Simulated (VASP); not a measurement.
# Al2O3 in VASP: single point with LDA

Aim: the single point of Al2O3 with LDA.

Program: VASP 6.6.1. These are calculated values, not measurements. Logs are shortened: lines on timing, memory, paths and dates and some standing lists are left out, and cuts for length are marked.

## 1. The structure

The cell holds a slab with vacuum, 30 atoms: a = 4.759 Å, b = 4.759 Å, c = 23.991 Å, α = 90.00°, β = 90.00°, γ = 120.00°.

## 2. Single point, LDA

INCAR

```
SYSTEM = Al2O3
PREC = Accurate
ENCUT = 450
EDIFF = 1E-6
ISMEAR = -1
SIGMA = 0.05
LREAL = .FALSE.
LASPH = .TRUE.
NELM = 60
ALGO = Normal
ISIF = 2
LWAVE = .FALSE.
LCHARG = .FALSE.
```

KPOINTS

```
Automatic mesh
0
G
  3 3 1
  0 0 0
```

POSCAR

```
Al2O3
1.0
    4.7590000000      0.0000000000      0.0000000000
   -2.3795000000      4.1214149000      0.0000000000
    0.0000000000      0.0000000000     23.9910000000
Al O
12 18
Direct
    1.0000000000      0.0000000000      0.3236061000
    1.0000000000      0.0000000000      0.7616467380
    0.6666667000      0.3333333000      0.5108608000
    0.6666667000      0.3333333000      0.4016729000
    0.3333333000      0.6666667000      0.6876656000
    0.3333333000      0.6666667000      0.5797905000
    1.0000000000      0.0000000000      0.4891392000
    1.0000000000      0.0000000000      0.5983271000
    0.6666667000      0.3333333000      0.6763939000
    0.6666667000      0.3333333000      0.2383532620
    0.3333333000      0.6666667000      0.3123344000
    0.3333333000      0.6666667000      0.4202095000
    0.3072129000      0.9844969000      0.2765623000
    0.0155030000      0.3227161000      0.2765623000
    0.6772839000      0.6927871000      0.2765623000
    0.9730490000      0.3348365000      0.4553409000
    0.6651635000      0.6382126000      0.4553409000
    0.3617875000      0.0269509000      0.4553409000
    0.6444201000      0.6674320000      0.6347740000
    0.3325681000      0.9769883000      0.6347740000
    0.0230118000      0.3555798000      0.6347740000
    0.6936174000      0.9984969000      0.5446591000
    0.0015032000      0.6951207000      0.5446591000
    0.3048792000      0.3063824000      0.5446591000
    0.3594538000      0.3488365000      0.7234377000
    0.6511636000      0.0106172000      0.7234377000
    0.9893828000      0.6405463000      0.7234377000
    0.0222466000      0.6659014000      0.3652260000
    0.3340986000      0.3563451000      0.3652260000
    0.6436549000      0.9777535000      0.3652260000
```

Potentials or basis: VASP PAW LDA potentials, release 64 (Al, O).

Launch:

```bash
$ cat potpaw_LDA.64/Al/POTCAR potpaw_LDA.64/O/POTCAR > POTCAR
$ mpirun -np 1 vasp_std > vasp.out
```

OUTCAR:

```text
SYSTEM = Al2O3
   PREC = Accurate
   ENCUT = 450
   EDIFF = 1E-6
   ISMEAR = -1
   LREAL = .FALSE.
   LASPH = .TRUE.
   NELM = 60
   ISIF = 2

 ion  position               nearest neighbor table
   1  0.000  0.000  0.324-  13 1.88  15 1.88  14 1.88  30 1.92  29 1.92  28 1.92  11 2.76  11 2.76
                            11 2.76   4 3.33   4 3.33   4 3.33
   2  0.000  0.000  0.762-  26 1.92  27 1.92  25 1.92   5 3.27   5 3.27   5 3.27
   3  0.667  0.333  0.511-  22 1.85  23 1.85  24 1.85  16 1.97  18 1.97  17 1.97   4 2.62   7 2.80
                             7 2.80   7 2.80   6 3.21   6 3.21   6 3.21
   4  0.667  0.333  0.402-  30 1.86  29 1.86  28 1.86  16 1.94  18 1.94  17 1.94   3 2.62  12 2.78
                            12 2.78  12 2.78   1 3.33   1 3.33   1 3.33
   5  0.333  0.667  0.688-  27 1.80  26 1.80  25 1.80  19 1.95  20 1.95  21 1.95   6 2.59   9 2.76
                             9 2.76   9 2.76   2 3.27   2 3.27   2 3.27
   6  0.333  0.667  0.580-  23 1.85  22 1.85  24 1.85  19 1.98  20 1.98  21 1.98   5 2.59   8 2.78
                             8 2.78   8 2.78   3 3.21   3 3.21   3 3.21
   7  0.000  0.000  0.489-  17 1.85  16 1.85  18 1.85  24 1.97  23 1.97  22 1.97   8 2.62   3 2.80
                             3 2.80   3 2.80  12 3.21  12 3.21  12 3.21
   8  0.000  0.000  0.598-  21 1.86  20 1.86  19 1.86  24 1.94  23 1.94  22 1.94   7 2.62   6 2.78
                             6 2.78   6 2.78   9 3.33   9 3.33   9 3.33
   9  0.667  0.333  0.676-  25 1.88  27 1.88  26 1.88  20 1.92  21 1.92  19 1.92   5 2.76   5 2.76
                             5 2.76   8 3.33   8 3.33   8 3.33
  10  0.667  0.333  0.238-  14 1.92  13 1.92  15 1.92  11 3.27  11 3.27  11 3.27
  11  0.333  0.667  0.312-  15 1.80  13 1.80  14 1.80  28 1.95  30 1.95  29 1.95  12 2.59   1 2.76
                             1 2.76   1 2.76  10 3.27  10 3.27  10 3.27
  12  0.333  0.667  0.420-  18 1.85  17 1.85  16 1.85  28 1.98  30 1.98  29 1.98  11 2.59   4 2.78
                             4 2.78   4 2.78   7 3.21   7 3.21   7 3.21
  13  0.307  0.984  0.277-  11 1.80   1 1.88  10 1.92
  14  0.016  0.323  0.277-  11 1.80   1 1.88  10 1.92
  15  0.677  0.693  0.277-  11 1.80   1 1.88  10 1.92
  16  0.973  0.335  0.455-   7 1.85  12 1.85   4 1.94   3 1.97
  17  0.665  0.638  0.455-   7 1.85  12 1.85   4 1.94   3 1.97
  18  0.362  0.027  0.455-   7 1.85  12 1.85   4 1.94   3 1.97
  19  0.644  0.667  0.635-   8 1.86   9 1.92   5 1.95   6 1.98
  20  0.333  0.977  0.635-   8 1.86   9 1.92   5 1.95   6 1.98
  21  0.023  0.356  0.635-   8 1.86   9 1.92   5 1.95   6 1.98
  22  0.694  0.998  0.545-   3 1.85   6 1.85   8 1.94   7 1.97
  23  0.002  0.695  0.545-   3 1.85   6 1.85   8 1.94   7 1.97
  24  0.305  0.306  0.545-   3 1.85   6 1.85   8 1.94   7 1.97
  25  0.359  0.349  0.723-   5 1.80   9 1.88   2 1.92
  26  0.651  0.011  0.723-   5 1.80   9 1.88   2 1.92
  27  0.989  0.641  0.723-   5 1.80   9 1.88   2 1.92
  28  0.022  0.666  0.365-   4 1.86   1 1.92  11 1.95  12 1.98
  29  0.334  0.356  0.365-   4 1.86   1 1.92  11 1.95  12 1.98
  30  0.644  0.978  0.365-   4 1.86   1 1.92  11 1.95  12 1.98

  LATTYP: Found a hexagonal cell.
 ALAT       =     4.7590000000
 C/A-ratio  =     5.0411851229

  Lattice vectors:

 A1 = (   4.7590000000,   0.0000000000,   0.0000000000)
 A2 = (  -2.3795000000,   4.1214149000,   0.0000000000)
 A3 = (   0.0000000000,   0.0000000000,  23.9910000000)

Analysis of symmetry for initial positions (statically):
=====================================================================
 Subroutine PRICEL returns:
 Original cell was already a primitive cell.

 Routine SETGRP: Setting up the symmetry group for a
 hexagonal supercell.

 Subroutine GETGRP returns: Found  6 space group operations
 (whereof  3 operations were pure point group operations)
 out of a pool of 24 trial point group operations.

The static configuration has the point symmetry C_3 .
 The point group associated with its full space group is S_6 .

Analysis of symmetry for dynamics (positions and initial velocities):
=====================================================================
 Subroutine PRICEL returns:
 Original cell was already a primitive cell.

 Routine SETGRP: Setting up the symmetry group for a
 hexagonal supercell.

 Subroutine GETGRP returns: Found  6 space group operations
 (whereof  3 operations were pure point group operations)
 out of a pool of 24 trial point group operations.

The dynamic configuration has the point symmetry C_3 .
 The point group associated with its full space group is S_6 .

 Subroutine INISYM returns: Found  6 space group operations
 (whereof  3 operations are pure point group operations),
 and found     1 'primitive' translations

----------------------------------------------------------------------------------------

                                     Primitive cell

  volume of cell :     470.5550

  direct lattice vectors                    reciprocal lattice vectors
     4.759000000  0.000000000  0.000000000     0.210128178  0.121317560  0.000000000
    -2.379500000  4.121414900  0.000000000     0.000000000  0.242635120  0.000000000
     0.000000000  0.000000000 23.991000000     0.000000000  0.000000000  0.041682298

  length of vectors
     4.759000000  4.759000003 23.991000000     0.242635120  0.242635120  0.041682298

  position of ions in fractional coordinates (direct lattice)
     0.000000000  0.000000000  0.323606100
     0.000000000  0.000000000  0.761646738
     0.666666700  0.333333300  0.510860800
     0.666666700  0.333333300  0.401672900
     0.333333300  0.666666700  0.687665600
     0.333333300  0.666666700  0.579790500
[... 22 lines left out ...]
     0.334098600  0.356345100  0.365226000
     0.643654900  0.977753500  0.365226000

  ion indices of the primitive-cell ions
   primitive index   ion index
                 1           1
                 2           2
                 3           3
                 4           4
                 5           5
                 6           6
[... 22 lines left out ...]
                29          29
                30          30

----------------------------------------------------------------------------------------

 KPOINTS: Automatic mesh

Automatic generation of k-mesh.
 Grid dimensions read from file:
 generate k-points for:    3    3    1

 Generating k-lattice:

  Cartesian coordinates                     Fractional coordinates (reciprocal lattice)
     0.070042726  0.040439187  0.000000000     0.333333333  0.000000000  0.000000000
     0.000000000  0.080878373  0.000000000     0.000000000  0.333333333  0.000000000
     0.000000000  0.000000000  0.041682298     0.000000000  0.000000000  1.000000000

  Length of vectors
     0.080878373  0.080878373  0.041682298

  Shift w.r.t. Gamma in fractional coordinates (k-lattice)
     0.000000000  0.000000000  0.000000000

 Subroutine IBZKPT returns following result:
 ===========================================

 Found      3 irreducible k-points:

 Following reciprocal coordinates:
            Coordinates               Weight
  0.000000  0.000000  0.000000      1.000000
  0.333333  0.000000  0.000000      6.000000
  0.333333  0.333333  0.000000      2.000000
   k-points           NKPTS =      3   k-points in BZ     NKDIM =      3   number of bands    NBANDS=     88
   number of dos      NEDOS =    301   number of ions     NIONS =     30
   total plane-waves  NPLWV = 217728
   dimension x,y,z NGX =    36 NGY =   36 NGZ =  168
   dimension x,y,z NGXF=    72 NGYF=   72 NGZF=  336
   ions per type =              12  18
   NGX,Y,Z   is equivalent  to a cutoff of  12.58, 12.58, 11.64 a.u.
   NGXF,Y,Z  is equivalent  to a cutoff of  25.15, 25.15, 23.28 a.u.
 SYSTEM =  Al2O3
   PREC   = accura    normal or accurate (medium, high low for compatibility)
   ISTART =      0    job   : 0-new  1-cont  2-samecut
   ICHARG =      2    charge: 1-file 2-atom 10-const
   ISPIN  =      1    spin polarized calculation?
   LNONCOLLINEAR =      F non collinear calculations
   LSORBIT =      F    spin-orbit coupling
   LASPH  =      T    aspherical Exc in radial PAW
   ENCUT  =  450.0 eV  33.07 Ry    5.75 a.u.   8.23  8.23 41.50*2*pi/ulx,y,z
   NELM   =     60;   NELMIN=  2; NELMDL= -5     # of ELM steps
   EDIFF  = 0.1E-05   stopping-criterion for ELM
   LREAL  =      F    real-space projection
[... 7 lines left out ...]
   TEBEG  =    0.0;   TEEND  =   0.0 temperature during run
   PSTRESS=    0.0 pullay stress
   NELECT =     144.0000    total number of electrons
   NUPDOWN=      -1.0000    fix difference up-down
   EMIN   =  10.00;   EMAX   =-10.00  energy-range for DOS
   EFERMI =   0.00;   METHOD = LEGACY
   ISMEAR =    -1;   SIGMA  =   0.05  broadening in eV -4-tet -1-fermi 0-gaus
   EFERMI_NEDOS =   21; number of points for ismear=-14 and -15
   IALGO  =     38    algorithm
   IMIX   =      4    mixing-type and parameters
     AMIX     =   0.40;   BMIX     =  1.00
     AMIX_MAG =   1.60;   BMIX_MAG =  1.00
  volume/ion in A,a.u.               =      15.69       105.85
  Fermi-wavevector in a.u.,A,eV,Ry     =   1.103212  2.084768 16.559325  1.217076
  Thomas-Fermi vector in A             =   2.239666
   LORBIT       =      0    0 simple, 1 ext, 2 COOP (PROOUT), +10 PAW based schemes
   GGA     = CA    functional components
   LHFCALC =     F    Hartree Fock is set to
   AEXX    =    0.0000 exact exchange contribution
   IVDW    =     0    specifies the selected vdW correction
   LEPSILON=     F    determine dielectric tensor
   LRPA    =     F    only Hartree local field effects (RPA)
 non-spin polarized calculation
  energy-cutoff  :      450.00
  volume of cell :      470.55
 maximum number of plane-waves:     10230
 NGX is ok and might be reduce to    36
   NGX = 17   NGY = 17   NGZ = 83

 number of electron     144.0000023 magnetization

 Free energy of the ion-electron system (eV)
  ---------------------------------------------------
  ext. energy  EPLUGINS =         0.00000000
  ---------------------------------------------------
  free energy    TOTEN  =      -238.69949262 eV

  energy without entropy =     -238.69049547  energy(sigma->0) =     -238.69499405

 E-fermi :   1.7711     XC(G=0):  -7.5413

 val. band max:        1.5798800419   @ k =   0.0000   0.0000   0.0000
 cond. band min:       1.8969218670   @ k =   0.0000   0.0000   0.0000
 fundamental gap:      0.3170418251
 Fermi energy:         1.7711477357

 k-point     1 :       0.0000    0.0000    0.0000
  band No.  band energies     occupation
      1     -17.6304      2.00000
      2     -17.1242      2.00000
      3     -16.7101      2.00000
      4     -16.1857      2.00000
      5     -15.4358      2.00000
      6     -15.2135      2.00000
[... 76 lines left out ...]
     83       8.8005      0.00000
     84       9.3099      0.00000

 k-point     2 :       0.3333    0.0000    0.0000
  band No.  band energies     occupation
      1     -17.1304      2.00000
      2     -16.6613      2.00000
      3     -16.3063      2.00000
      4     -15.9922      2.00000
      5     -15.6456      2.00000
      6     -15.4710      2.00000
[... 76 lines left out ...]
     83       9.4669      0.00000
     84       9.7255      0.00000

 k-point     3 :       0.3333    0.3333    0.0000
  band No.  band energies     occupation
      1     -16.3894      2.00000
      2     -16.3894      2.00000
      3     -16.1861      2.00000
      4     -16.0516      2.00000
      5     -15.6928      2.00000
      6     -15.6928      2.00000
[... 76 lines left out ...]
     83       8.7705      0.00000
     84       9.1417      0.00000
 [bands above 84 left out]

------------------------ aborting loop because EDIFF is reached ----------------------------------------

  FORCE on cell =-STRESS in cart. coord.  units (eV):
  Direction    XX          YY          ZZ          XY          YZ          ZX
  --------------------------------------------------------------------------------------
  -------------------------------------------------------------------------------------
  Total      -10.1583544    -10.1583545    -21.5417866     -0.0000002      0.0000000      0.0000000
  in kB      -34.5878488    -34.5878489    -73.3469247     -0.0000006      0.0000000      0.0000000
  external PRESSURE =     -47.5075408 kB  Pullay stress =       0.0000000 kB

 VOLUME and BASIS-vectors are now :
 -----------------------------------------------------------------------------
  energy-cutoff  :      450.00
  volume of cell :      470.55
      direct lattice vectors                 reciprocal lattice vectors
     4.759000000  0.000000000  0.000000000     0.210128178  0.121317560  0.000000000
    -2.379500000  4.121414900  0.000000000     0.000000000  0.242635120  0.000000000
     0.000000000  0.000000000 23.991000000     0.000000000  0.000000000  0.041682298

 POSITION                                       TOTAL-FORCE (eV/Angst)
 -----------------------------------------------------------------------------------
      0.00000      0.00000      7.76363        -0.000000     -0.000000      0.323101
      0.00000      0.00000     18.27267        -0.000000     -0.000000     -7.330323
      2.37950      1.37380     12.25606        -0.000000     -0.000000      0.031090
      2.37950      1.37380      9.63653        -0.000000     -0.000000     -0.879261
     -0.00000      2.74761     16.49779        -0.000000     -0.000000     -0.335213
     -0.00000      2.74761     13.90975        -0.000000     -0.000000      0.211463
[... 22 lines left out ...]
      0.74205      1.46865      8.76214        -0.397523      0.004560     -0.084407
      0.73659      4.02973      8.76214         0.194812     -0.346545     -0.084407
 -----------------------------------------------------------------------------------
    total drift:                                0.001079     -0.000994     -0.001206

  FREE ENERGIE OF THE ION-ELECTRON SYSTEM (eV)
  ---------------------------------------------------
  free  energy   TOTEN  =      -238.6994926226 eV

  energy  without entropy=     -238.6904954747  energy(sigma->0) =     -238.69499405
```

Wall time 2.6 min (1 thread of Intel Xeon Platinum 8488C (Sapphire Rapids), shared host); peak memory 0.4 GiB.

What came out:

```
Free energy            : -238.6995 eV
Largest force          : 7.330 eV/Å
Band gap on the k mesh : 0.32 eV, direct
```

Forces in eV/Å, atoms in the order of the input:
```
Al   0.000  0.000  0.323
Al   0.000  0.000 -7.330
Al   0.000  0.000  0.031
Al   0.000  0.000 -0.879
Al   0.000  0.000 -0.335
Al   0.000  0.000  0.211
Al   0.000  0.000 -0.031
Al   0.000  0.000  0.879
Al   0.000  0.000 -0.323
Al   0.000  0.000  7.330
Al   0.000  0.000  0.335
Al   0.000  0.000 -0.211
O    1.266  1.911 -2.247
O   -2.288  0.141 -2.247
O    1.022 -2.052 -2.247
O   -0.004 -0.005  0.053
O    0.006 -0.001  0.053
O   -0.002  0.006  0.053
O   -0.203 -0.342  0.084
O    0.398 -0.005  0.084
O   -0.195  0.347  0.084
O    0.004  0.005 -0.053
O   -0.006  0.001 -0.053
O    0.002 -0.006 -0.053
O   -1.266 -1.911  2.247
O    2.288 -0.141  2.247
O   -1.022  2.052  2.247
O    0.203  0.342 -0.084
O   -0.398  0.005 -0.084
O    0.195 -0.347 -0.084
```

Levels at points of the mesh, in eV from the valence-band top:
```csv
k point,band 68,band 69,band 70,band 71,band 72,band 73,band 74,band 75,band 76,band 77
"(0.00, 0.00, 0.00)",-0.31,-0.02,-0.02,0.00,0.00,0.32,0.45,3.40,4.23,5.88
```

Caveat: the k mesh is coarse (spacing up to 0.51 Å⁻¹), so the values aren't converged; the cutoff is under 1.25 times the usual one of these potentials, so pressure, stress and relaxed cells hold a basis-set (Pulay) error. LDA gaps usually lie below the measured ones, often by a third to a half.
